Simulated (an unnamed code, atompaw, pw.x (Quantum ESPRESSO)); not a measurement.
## From atom to crystal: PAW (atompaw) potential for Pb

lead, PAW, made with atompaw 4.2.0.5 (PBE, scalar-relativistic). Core [Xe] 4f14 5d10, reference 6s2 6p2. Waves: 6s (bound): rc 2.22 bohr; 6s channel at 3.75 Ry: rc 2.22 bohr; 6p (bound): rc 3.04 bohr; 6p channel at 4.9 Ry: rc 3.04 bohr; 6d channel at 0.2 Ry: rc 3.04 bohr. Local part: troulliermartins scheme with l = 3 at -0.5 Ry, radius 2.42 bohr. Core correction: smooth core density matched at 2.22 bohr. Augmentation charge: sinc compensation charge, radius 2.48 bohr; PAW radius 3.04 bohr; waves and projectors: custom rrkj vanderbiltortho.

Crystal test: sc Pb in pw.x 7.5, no spin, 10³ k-points, Fermi–Dirac smearing 0.01 Ry, cutoffs 40/400 Ry. The reference is all-electron LAPW (unnamed code) with the same functional, mesh and smearing; V0 and B0 come from Birch–Murnaghan fits to the pressures at five volumes. Errors are pseudo minus all-electron; Δ is the rms difference of the E(V) curves that follow from these fits, minima aligned, over ±6 % about the mean V0. Mesh and smearing are coarse, so the numbers serve the comparison and aren't converged zero-temperature values; the lattice is a test structure that the element need not adopt.

All-electron: a0 = 3.254 Å (V0 = 34.44 Å³/atom), B0 = 34.9 GPa.

Task: How far does the potential miss the all-electron equation of state?

Result: mean pressure error (GPa): -1.18; a0 (Å): 3.216; a0 error (%): -1.17; B0 error (%): +4.7; Δ (meV/atom): 9.3. This is a poor potential for the solid. The logarithmic derivative shows an extra or strongly shifted pseudo pole above the reference energy (d near 1.09 Ry).

| V (Å³/atom) | P all-electron (GPa) | P pseudo (GPa) |
| --- | --- | --- |
| 32.825 | 1.89 | 0.48 |
| 33.689 | 0.81 | -0.47 |
| 34.553 | -0.11 | -1.28 |
| 35.417 | -0.91 | -1.98 |
| 36.281 | -1.60 | -2.58 |

Task: At the middle volume, how do free energy and pressure move when the wave cutoff is lowered (ecutrho held at 400 Ry)?

Result:

```tsv
cutoff (Ry)	shift of F (meV/atom)	shift of P (GPa)
18	+3.4	-0.00
24	+1.2	-0.01
32	+0.1	+0.00
```

The run at the middle volume (56 k-points, 7 iterations) took about 5.7 s on one core of a shared host (Intel(R) Xeon(R) 6975P-C, 192 threads, 378 GiB, load 33).
